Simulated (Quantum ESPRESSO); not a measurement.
# MgO (Periclase): phonons by linear response, part 3 of 5

How does MgO (Periclase) vibrate, and is this structure a minimum?

Quantum ESPRESSO 7.5; DFT LDA, scalar-relativistic, plane waves, PseudoDojo norm-conserving pseudopotentials.

So far, highest frequency (cm⁻¹): step 7 (interpolated phonon bands) 717.

The database entry behind the starting cell differs from later determinations by our own check (about 0.1 % long), so it need not match the best structure at ambient conditions.

## (9) Modes with the sum rule

A rigid shift of the crystal must cost nothing, but grids and finite bases break this; the acoustic sum rule is imposed before the matrix is diagonalised again. With Born charges the intensities follow, and the static dielectric tensor.

Contents of dynmat.in:

```
&input
   fildyn = 'x.dyn1'
   asr = 'simple'
   fileig = 'dynmat.eig'
   lperm = .true.
/
```

Launch:

```sh
> dynmat.x -in dynmat.in > dynmat.out
```

Numbers of over 12 decimals in the logs are rounded to 6 here.

Output:

```text
[banner, memory and clock lines left out]
Program DYNMAT v.7.5

     Reading Dynamical Matrix from file x.dyn1
     ...Force constants read
     ...epsilon and Z* read
     A direction for q was not specified:TO-LO splitting will be absent

     Polarizability (A^3 units)
     multiply by 0.580121 for Clausius-Mossotti correction
         3.110540    0.000000   -0.000000
         0.000000    3.110540   -0.000000
        -0.000000    0.000000    3.110540

     IR activities are in (D/A)^2/amu units

# mode   [cm-1]    [THz]      IR
    1     -0.00   -0.0000    0.0000
    2     -0.00   -0.0000    0.0000
    3      0.00    0.0000    0.0000
    4    409.07   12.2637    9.2960
    5    409.07   12.2637    9.2960
    6    409.07   12.2637    9.2960

Electronic dielectric permittivity tensor (relative, adimensional)
         3.171333    0.000000   -0.000000
         0.000000    3.171333   -0.000000
        -0.000000    0.000000    3.171333

 ... with zone-center polar mode contributions
         9.752906   -0.000000    0.000000
         0.000000    9.752906    0.000000
         0.000000    0.000000    9.752906
```

Elapsed: 0.46 s, on 1 thread of Arm Neoverse V1, shared host.

Read from the output:

```
mean static dielectric constant : 9.753
```

Unit eigenvectors of the mass-weighted matrix after the sum rule; no LO-TO term. Modes at Γ, with each element's share of the kinetic energy:

```
mode  frequency (cm⁻¹)  symmetry  Mg %  O %
   1               0.0  acoustic    60   40
   2               0.0  acoustic    60   40
   3               0.0  acoustic    60   40
   4             409.1       T1u    40   60
   5             409.1       T1u    40   60
   6             409.1       T1u    40   60
```

Displacements in mode 6 (409.1 cm⁻¹), the largest set to 1:
```
Mg1  0.00  0.00 -0.66
O2   0.00  0.00  1.00
```

Degenerate modes summed, no LO-TO term. Infrared lines, with heights relative to the strongest:

```
position (cm⁻¹)  lines merged  label  IR intensity, relative
            409             3    T1u                     100
```

Static dielectric tensor (ions relaxed, fixed cell):

```
9.75 0.00 0.00
0.00 9.75 0.00
0.00 0.00 9.75
```

The rule moves no optical mode by more than 0.1 cm⁻¹.

## (10) Sum rules set otherwise (asr crystal)

The rule can be imposed in more than one way; the choices should agree where the raw error is small.

Contents of dynmat.in:

```
&input
   fildyn = 'x.dyn1'
   asr = 'crystal'
   fileig = 'dynmat.eig'
   lperm = .true.
/
```

Launch:

```sh
> dynmat.x -in dynmat.in > dynmat.out
```

Output:

```text
[banner, memory and clock lines left out]
Program DYNMAT v.7.5

     Reading Dynamical Matrix from file x.dyn1
     ...Force constants read
     ...epsilon and Z* read
     Acoustic Sum Rule: || Z*(ASR) - Z*(orig)|| =    3.143085E-04
     Acoustic Sum Rule: ||dyn(ASR) - dyn(orig)||=    7.572912E-05
     A direction for q was not specified:TO-LO splitting will be absent

     Polarizability (A^3 units)
     multiply by 0.580121 for Clausius-Mossotti correction
         3.110540    0.000000   -0.000000
         0.000000    3.110540   -0.000000
        -0.000000    0.000000    3.110540

     IR activities are in (D/A)^2/amu units

# mode   [cm-1]    [THz]      IR
    1      0.00    0.0000    0.0000
    2      0.00    0.0000    0.0000
    3      0.00    0.0000    0.0000
    4    409.09   12.2641    9.2960
    5    409.09   12.2641    9.2960
    6    409.09   12.2641    9.2960

Electronic dielectric permittivity tensor (relative, adimensional)
         3.171333    0.000000   -0.000000
         0.000000    3.171333   -0.000000
        -0.000000    0.000000    3.171333

 ... with zone-center polar mode contributions
         9.752424    0.000000    0.000000
         0.000000    9.752424    0.000000
         0.000000    0.000000    9.752424
```

It took 0.45 s on 1 thread.

Numbers from this step:

```yaml
mean_static_dielectric_constant: 9.752
```

Zone-centre frequencies as printed; negative means imaginary. Modes:

```
mode  frequency (cm⁻¹)
   1                 0
   2                 0
   3                 0
   4             409.1
   5             409.1
   6             409.1
```

Against the first rule no mode moves by more than 0.1 cm⁻¹.

## (11) Sum rules set otherwise: a sum rule for molecules or wires on a crystal

This rule also removes rotations, which suits molecules and not a crystal; it is tried to see the harm.

Contents of dynmat.in:

```
&input
   fildyn = 'x.dyn1'
   asr = 'zero-dim'
   fileig = 'dynmat.eig'
   lperm = .true.
/
```

Launch:

```sh
> dynmat.x -in dynmat.in > dynmat.out
```

Output:

```text
[banner, memory and clock lines left out]
Program DYNMAT v.7.5

     Reading Dynamical Matrix from file x.dyn1
     ...Force constants read
     ...epsilon and Z* read
     Acoustic Sum Rule: || Z*(ASR) - Z*(orig)|| =    3.943333E+00
     Acoustic Sum Rule: ||dyn(ASR) - dyn(orig)||=    3.456512E-01
     A direction for q was not specified:TO-LO splitting will be absent

     Polarizability (A^3 units)
     multiply by 0.580121 for Clausius-Mossotti correction
         3.110540    0.000000   -0.000000
         0.000000    3.110540   -0.000000
        -0.000000    0.000000    3.110540

     IR activities are in (D/A)^2/amu units

# mode   [cm-1]    [THz]      IR
    1     -0.00   -0.0000    0.0000
    2      0.00    0.0000    0.0000
    3      0.00    0.0000    0.0000
    4      0.00    0.0000    0.0000
    5      0.00    0.0000    0.0000
    6    409.09   12.2641    9.2960

Electronic dielectric permittivity tensor (relative, adimensional)
         3.171333    0.000000   -0.000000
         0.000000    3.171333   -0.000000
        -0.000000    0.000000    3.171333

 ... with zone-center polar mode contributions
         5.365030   -2.193697   -2.193697
        -2.193697    5.365030    2.193697
        -2.193697    2.193697    5.365030
```

Wall time 0.45 s (1 thread).

The program raised no error, yet the settings are not those of a careful run.

The fault: a sum rule for molecules or wires on a crystal; 2 optical modes are projected out to zero frequency, as if they were rotations, and the static dielectric tensor is spoilt.

For a crystal the rule has to be 'simple' or 'crystal'.

Zone-centre frequencies as printed; negative means imaginary. Modes:

```
mode  frequency (cm⁻¹)
   1                 0
   2                 0
   3                 0
   4                 0
   5                 0
   6             409.1
```

## (12) The LO-TO splitting (1 0 0)

A longitudinal polar mode sets up a macroscopic field that stiffens it; the term hangs on the direction from which q goes to zero.

Contents of dynmat.in:

```
&input
   fildyn = 'x.dyn1'
   asr = 'simple'
   fileig = 'dynmat.eig'
   q(1) = 1.0
   q(2) = 0.0
   q(3) = 0.0
/
```

Launch:

```sh
> dynmat.x -in dynmat.in > dynmat.out
```

Output:

```text
[banner, memory and clock lines left out]
Program DYNMAT v.7.5

     Reading Dynamical Matrix from file x.dyn1
     ...Force constants read
     ...epsilon and Z* read

     Polarizability (A^3 units)
     multiply by 0.580121 for Clausius-Mossotti correction
         3.110540    0.000000   -0.000000
         0.000000    3.110540   -0.000000
        -0.000000    0.000000    3.110540

     IR activities are in (D/A)^2/amu units

# mode   [cm-1]    [THz]      IR
    1     -0.00   -0.0000    0.0000
    2     -0.00   -0.0000    0.0000
    3      0.00    0.0000    0.0000
    4    409.07   12.2637    9.2960
    5    409.07   12.2637    9.2960
    6    717.37   21.5063    9.2960
```

Run time: 0.45 s. Hardware: 1 thread.

Numbers from this step:

```
highest mode moved by the LO-TO term : 717.4 cm⁻¹
```

Zone-centre frequencies as printed; negative means imaginary. Modes:

```
mode  frequency (cm⁻¹)
   1                 0
   2                 0
   3                 0
   4             409.1
   5             409.1
   6             717.4
```

The field moves one mode, from 409 to 717 cm⁻¹; the others stay.

## (13) The dispersion under another sum rule (asr crystal)

The sum rule corrects the force constants themselves, so it can shift branches at any wavevector, low ones most.

Contents of matdyn.in:

```
&input
   asr = 'crystal'
   flfrc = 'x.fc'
   flfrq = 'x.freq'
   flvec = 'x.modes'
   q_in_band_form = .true.
   q_in_cryst_coord = .true.
/
8
  0.0000000   0.0000000   0.0000000   8  ! GAMMA
  0.0000000   0.5000000   0.5000000   8  ! X
  0.0000000   0.6250000   0.3750000   1  ! U
 -0.3750000   0.3750000  -0.0000000   8  ! K
  0.0000000   0.0000000   0.0000000   8  ! GAMMA
 -0.0000000   0.5000000  -0.0000000   8  ! L
 -0.2500000   0.5000000   0.2500000   8  ! W
  0.0000000   0.5000000   0.5000000   1  ! X
```

Launch:

```sh
> matdyn.x -in matdyn.in > matdyn.out
```

Output:

```text
[banner, memory and clock lines left out]
Program MATDYN v.7.5

 mass for atomic type   1 not given; uses mass from file x.fc
 mass for atomic type   2 not given; uses mass from file x.fc
 Norm of the difference between old and new effective charges:    4.134e-17

 Norm of the difference between old and new force-constants:   9.46614e-06
```

Elapsed: 0.48 s, on 1 thread.

At the labelled points the branches move by no more than 0.2 cm⁻¹.

## (14) A changed mass

Force constants don't depend on the masses, so an isotope effect costs no new response.

Contents of matdyn.in:

```
&input
   asr = 'simple'
   flfrc = 'x.fc'
   flfrq = 'x.freq'
   flvec = 'x.modes'
   q_in_band_form = .true.
   q_in_cryst_coord = .true.
   amass(1) = 24.305
   amass(2) = 31.998
/
8
  0.0000000   0.0000000   0.0000000   8  ! GAMMA
  0.0000000   0.5000000   0.5000000   8  ! X
  0.0000000   0.6250000   0.3750000   1  ! U
 -0.3750000   0.3750000  -0.0000000   8  ! K
  0.0000000   0.0000000   0.0000000   8  ! GAMMA
 -0.0000000   0.5000000  -0.0000000   8  ! L
 -0.2500000   0.5000000   0.2500000   8  ! W
  0.0000000   0.5000000   0.5000000   1  ! X
```

Launch:

```sh
> matdyn.x -in matdyn.in > matdyn.out
```

Output:

```text
[banner, memory and clock lines left out]
Program MATDYN v.7.5
```

Wall time 0.47 s (1 thread).

Matdyn.x, sum rule simple. Phonon branches along the path, in cm⁻¹:

```
    point  branch 1  branch 2  branch 3  branch 4  branch 5  branch 6
        Γ         0         0         0       342       342       600
  halfway       188       188       287       355       355       518
        X       257       257       369       369       392       434
  halfway       259       286       361       378       387       427
        U       267       340       344       372       401       410
jump to K       267       340       344       372       401       410
  halfway       194       222       297       309       364       549
        Γ         0         0         0       342       342       600
  halfway       161       161       273       329       329       583
        L       262       262       285       285       408       552
  halfway       279       294       329       340       392       481
        W       318       347       347       353       395       395
  halfway       284       288       365       376       383       421
        X       257       257       369       369       392       434
```

The phonon branches as a text plot (rows in cm⁻¹):

```
    587 |****                      **********
    562 |    *                   **          *****
    537 |                       *                 ***
    512 |     **              **                     *
    487 |       **          **                        *
    462 |         *                                    *
    437 |          *****   *                                  ***
    412 |               ***                      ****   ** ***
    387 |          ******* ***                  *    ************
    362 |    ************ ***********          *       **********
    337 |****   **       **   **   ************       ** ***
    312 |                  ***  ***          ***    ** ******
    287 |     **       **   *****               ********     **
    262 |          *************            *    *****        ***
    237 |    *    *           ** **             *
    212 |       **              *          *   *
    187 |     **                *            **
    162 |  ***                   ****       *
    137 |                        **      ***
    112 |  **                      **
     87 | *                          *   **
     62 | *                          *  *
     37 |                               *
     12 |*                            **
         Γ           X  U|K            Γ         L        W     X
```

The top of the path falls from 717 to 600 cm⁻¹, a ratio of 0.84; a mode of that atom alone would give 0.71.

## (15) Ground state, volume × 0.97

Bonds stiffen under compression, so frequencies follow the volume; the atoms are not relaxed anew.

Contents of scf.in:

```
&control
   calculation = 'scf'
   prefix = 'x'
   outdir = './tmp'
   pseudo_dir = './pseudo'
   tprnfor = .true.
   tstress = .true.
/
&system
   ibrav = 0
   nat = 2
   ntyp = 2
   ecutwfc = 92.0
   occupations = 'fixed'
   nbnd = 10
/
&electrons
   conv_thr = 1.0d-12
   mixing_beta = 0.7
   electron_maxstep = 100
/
ATOMIC_SPECIES
 Mg     24.3050  Mg.upf
 O      15.9990  O.upf
CELL_PARAMETERS angstrom
    -2.059145348    0.000000000    2.059145348
     0.000000000    2.059145348    2.059145348
    -2.059145348    2.059145348    0.000000000
ATOMIC_POSITIONS crystal
 Mg     0.000000000   0.000000000   0.000000000
 O      0.500000000   0.500000000   0.500000000
K_POINTS automatic
 12 12 12 0 0 0
```

Launch:

```sh
> OMP_NUM_THREADS=1 mpirun -n 4 pw.x -nk 4 -in scf.in > scf.out
```

Output:

```text
[banners, grids, parts of the stress and lines that vanish by symmetry left out]
[banner, memory and clock lines left out]
Program PWSCF v.7.5

[...]
kinetic-energy cutoff     =      92.0000  Ry
     charge density cutoff     =     368.0000  Ry
     scf convergence threshold =      1.0E-12
[...]
Exchange-correlation= SLA  PW   NOGX NOGC
                           (   1   4   0   0   0   0   0)
[...]
48 Sym. Ops., with inversion, found
[...]
number of k points=    72
[...]
End of self-consistent calculation
[...]
highest occupied, lowest unoccupied level (ev):     8.5518   13.9324
!    total energy              =    -151.83454370 Ry
[...]
convergence has been achieved in  12 iterations
[...]
atom    1 type  1   force =     0.00000000    0.00000000   -0.00000000
     atom    2 type  2   force =    -0.00000000   -0.00000000    0.00000000
     Total force =     0.000000     Total SCF correction =     0.000000
[...]
total   stress  (Ry/bohr**3)                   (kbar)     P=       55.76
[...]
XML data file, charge density, pseudopotentials, collected wavefunctions
```

Run time: 7.5 s. Hardware: 4 MPI ranks.

Read from the output:

| Item | Value |
| --- | --- |
| volume per atom | 8.731 Å³ |
| pressure | 5.576 GPa |
| gap on the k-mesh | 5.381 eV |

(Continued in part 4 of 5.)

[Host names and launcher messages were left out of these logs when they were recorded.]

[Logs are printed without paths, hosts, clocks, repeated set-up lines and the standing remarks that a program may print on its own settings, such as how far it seeks lower states.]

[Hosts, paths, dates, database ids (printed as entryN), source tags and the programs' standing remarks are cut or masked in the printed files.]
